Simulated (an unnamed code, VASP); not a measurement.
# BeSe in VASP and in the unnamed code

```
CELL_PARAMETERS angstrom
0.00000 2.60968 2.60968
2.60968 0.00000 2.60968
2.60968 2.60968 0.00000
ATOMIC_POSITIONS crystal
Be 0.00000 0.00000 0.00000
Se 0.25000 0.25000 0.25000
```

Change from the starting cell: hydrostatic strain +1.1%.

Alike in both runs: task single point; functional r2SCAN; k mesh 8 × 8 × 8; no spin polarisation.

|  | VASP | unnamed code |
| --- | --- | --- |
| version | VASP 6.6.1 | unnamed code |
| potentials or method | VASP PAW PBE potentials, release 64 (Be, Se) | plane waves, PAW |
| plane-wave cutoff (eV) | 520 | 500 |
| occupations | gaussian, width 0.01 eV | fixed |
| valence electrons in the cell | 8 | 18 |

The unnamed code gave:

```
gap on the k mesh at the Fermi level (eV) : 3.19
pressure (GPa)                            : -2.5
```

Q: Estimate VASP's values.

A: gap on the k mesh at the Fermi level (eV): 3.19; pressure (GPa): -2.3.

The two sets of potentials don't hold the same shells in valence.

Caveats: the PAW data sets were made with another functional, which shifts forces and pressure a little (VASP). A k mesh can miss the band edges.

Run times:

- unnamed code: 1.5 s of wall time on 4 threads (processor not recorded), started by `dft run input.yaml --threads 4 --pin off --max-ram 3686MiB --backend cpu --events-out ev --progress --plain --runs-dir out`.

Each time is that of a single run on a host shared with other jobs, which can slow it. A run may also have computed things that aren't shown. The unnamed code was a development build. These times show the scale of the cost.
